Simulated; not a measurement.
SnO2:

```
Sn O
1.0
     3.02327    0.00000    0.00000
     0.00000    4.96468    0.00000
     0.00000    0.00000    5.97696
Sn O
1 2
Direct
  0.50000 0.50000 0.00000
  0.00000 0.50000 0.77572
  0.00000 0.50000 0.22428
```

The cell was built by a generator and needn't be a form met in nature.

| Item | Value |
| --- | --- |
| Program | unnamed code |
| Task | relaxation of cell and atoms |
| Functional | PBE |
| Potentials or basis | all-electron LAPW, scalar-relativistic |
| Basis error allowed | 0.002 eV/atom |
| k mesh | 7 × 5 × 4 |
| Occupations | fermi-dirac, width 0.05 eV |
| Spin | no spin polarisation |

At the start: volume 29.90 Å³/atom.

**Question.** How do energy, volume and symmetry change on relaxing?

**Answer.** Over 37 steps the energy falls by 34.6 meV/atom and the volume is 166.82 Å³/atom (+457.8 %); space group Pmmm (No. 47, to 0.05 Å).

The path:
```tsv
step	energy change (eV)	largest force (eV/Å)	volume (Å³)
1	0.0000	0.0060	89.71
2	-0.0065	0.0617	92.46
3	-0.0241	0.0325	100.70
4	-0.0358	0.0493	108.31
5	-0.0450	0.0122	115.95
6	-0.0523	0.0516	123.96
7	-0.0576	0.1245	132.03
8	-0.0628	0.1430	140.52
9	-0.0679	0.0284	148.31
10	-0.0717	0.0321	157.64
11	-0.0755	0.0369	166.04
12	-0.0786	0.0103	175.39
13	-0.0813	0.0331	184.98
14	-0.0838	0.0175	194.96
15	-0.0859	0.0217	205.07
16	-0.0879	0.0008	215.56
17	-0.0895	0.0459	226.68
18	-0.0910	0.0282	237.36
19	-0.0925	0.0416	249.47
20	-0.0939	0.0353	261.23
21	-0.0951	0.0094	273.47
22	-0.0961	0.0302	285.87
23	-0.0970	0.0041	298.96
24	-0.0979	0.0317	312.31
25	-0.0987	0.0096	326.11
26	-0.0992	0.0496	340.86
27	-0.1000	0.0366	354.45
28	-0.1007	0.0121	369.40
29	-0.1011	0.0270	384.59
30	-0.1017	0.0025	400.15
31	-0.1021	0.0375	416.06
32	-0.1025	0.0131	432.39
33	-0.1029	0.0207	448.96
34	-0.1032	0.0069	465.60
35	-0.1035	0.0201	483.12
36	-0.1038	0.0038	500.45
37	-0.1038	0.0040	500.45
```

Final structure:
```xyz
3
Lattice="3.0252 0.0000 0.0000 0.0000 13.2832 0.0000 0.0000 0.0000 12.4541" Properties=species:S:1:pos:R:3 pbc="T T T"
Sn    1.5126    6.6416    0.0000
O     0.0000    6.6416   11.1133
O     0.0000    6.6416    1.3408
```

Caveat: the volume moved by over 15 %.

Time and hardware: the PBE cell relaxation behind this (3 atoms in its input) needed 25 min on 2 threads of AMD EPYC 7R43 (Zen 3), with a peak memory of 3.8 GiB. Launch command: `dft run input.yaml --threads 2 --pin off --max-ram 6144MiB --backend cpu --events-out ev --progress --plain --runs-dir out`. The host was shared, and the program was a development build.
